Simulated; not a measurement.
TiPbO$_{3}$ in the program, single run

Run with:

```bash
dft run input.yaml --threads 1 --pin off --max-ram 2560MiB --backend cpu --events-out ev --progress --plain --runs-dir out
```

input.yaml:

```yaml
crystal:
  lattice:
    - [-3.84743691, -2.73322379, 2.73949067]
    - [-3.84743691, 2.73322379, -2.73949067]
    - [0.0, 2.73322379, 2.73949067]
  atoms:
    - { symbol: Pb, position: [0.0, 0.0, 0.0] }
    - { symbol: Pb, position: [0.5, 0.5, 0.0] }
    - { symbol: Ti, position: [0.005, 0.495, 0.51] }
    - { symbol: Ti, position: [0.505, 0.995, 0.51] }
    - { symbol: O, position: [0.245, 0.755, 0.49] }
    - { symbol: O, position: [0.745, 0.255, 0.49] }
    - { symbol: O, position: [0.242, 0.258, 0.49] }
    - { symbol: O, position: [0.742, 0.758, 0.49] }
    - { symbol: O, position: [0.495, 0.005, 0.984] }
    - { symbol: O, position: [0.995, 0.505, 0.984] }
  symmetry: { tolerance: 0.0003 }
kpoints:
  mp_grid: { grid: [0, 4, 5], shift: [0, 0, 0] }
magnetization:
  spin_polarized: false
scf:
  occupations: { method: fermi_dirac, width: 0.0179 }
  max_iter: 75
hamiltonian:
  pseudopotentials: { kind: paw }
  xc: r2scan
basis:
  ecutwfc: 500
output:
  forces: true
  stress: true
  eigenvalues: true
```

Origin of the cell: a known structure type with other elements, at an estimated volume, so it need not be a known compound.

Output:

```
Error: invalid value for `kpoints.mp_grid.grid`: each dimension must be in 1..=255
```

Problem. What is wrong with this input?

Solution. It holds a mesh with a zero: `kpoints.mp_grid.grid` typed as [0, 4, 5]. The input was rejected before any iteration.

Cost: the run behind this (10 atoms in its input) lasted 0.47 s of wall time on one thread (processor not recorded). The program was a development build.
